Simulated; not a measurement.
The calculation used DFT PBE+D3(BJ), scalar-relativistic, plane waves, PAW. Settings: cutoff 420 eV, Γ-centred meshes spaced at most about 0.3 Å⁻¹, and about 0.25 Å⁻¹ or finer for metals (2π included), Gaussian smearing. No spin polarisation.

Each guess is relaxed in cell and atoms at zero pressure, on a coarse mesh first where it starts far from rest and then on a converged one. The steps can't lower the symmetry of the start, but it can rise. Energies are static (0 K, no zero-point motion).

Two unrelaxed guesses for P₂CO₃:

Guess 1.

```
P C O
1.0
     2.48701   -4.17670    0.00000
     2.48701    4.17670    0.00000
     0.00000    0.00000    3.85901
P C O
2 1 3
Direct
  0.50000 0.00000 0.50000
  0.00000 0.50000 0.50000
  0.00000 0.00000 0.00000
  0.66109 0.33891 0.00000
  0.33891 0.66109 0.00000
  0.50000 0.50000 0.50000
```

Guess 2.

```
P C O
1.0
     2.33394    1.34750    4.19692
    -2.33394    1.34750    4.19692
     0.00000   -2.69500    4.19692
P C O
2 1 3
Direct
  0.11917 0.11917 0.11917
  0.88083 0.88083 0.88083
  0.50000 0.50000 0.50000
  0.00000 0.50000 0.50000
  0.50000 0.00000 0.50000
  0.50000 0.50000 0.00000
```

Question: Do they relax into the same structure? If not, which is lower?

Answer: No. Guess 1 ends lower, by 0.56 eV/atom. Guess 1: Cmmm at 13.4 Å³/atom → Cmmm at 10.8 Å³/atom; Guess 2: R-3m at 13.2 Å³/atom → R-3m at 10.4 Å³/atom. Counting O atoms around C and P (those within 1.25 times the shortest such distance or 1.15 times the sum of covalent radii, 1.27 where that leaves under three; a plus sign parts nearer from farther groups; the shortest distance is added where it exceeds 1.18 times the sum of covalent radii), the end of guess 1 has P 4+2 from 2.1 Å, C 2 from 1.9 Å and the end of guess 2 has P 6 from 2.3 Å, C 6 from 2.4 Å. The end of guess 2 holds P–P pairs (shortest 2.18 Å); in the end of guess 1 the shortest P–P distance is 2.56 Å, near bonding range too. End of guess 1. Conventional cell: a = 5.111 Å, b = 7.679 Å, c = 3.315 Å. Around P lie 4 O at 2.09 Å, 2 O at 2.31 Å and 2 P at 2.56 Å; C is surrounded by 2 O at 1.87 Å; around O on a site of symmetry m2m lie 1 C at 1.87 Å, 4 P at 2.09 Å and 4 O at 2.56–2.58 Å; 1 more site not described. End of guess 2. Conventional cell: a = 4.133 Å, c = 12.640 Å. Around P lie 1 P at 2.18 Å, 6 O at 2.34 Å and 3 C at 2.59 Å; C has 6 O at 2.42 Å and 6 P at 2.59 Å (long against the sum of covalent radii); O is surrounded by 4 O at 2.07 Å, 4 P at 2.34 Å and 2 C at 2.42 Å.

Ends held by symmetry can be saddle points. Neither end is the lowest form computed: that has space group P-3m1 (No. 164) and lies 1.15 eV/atom below the better end. Even the lowest of the cells shown lies +1.17 eV/atom against the elements. Some types were kept out of the candidates beforehand, so the set may lack a known form.
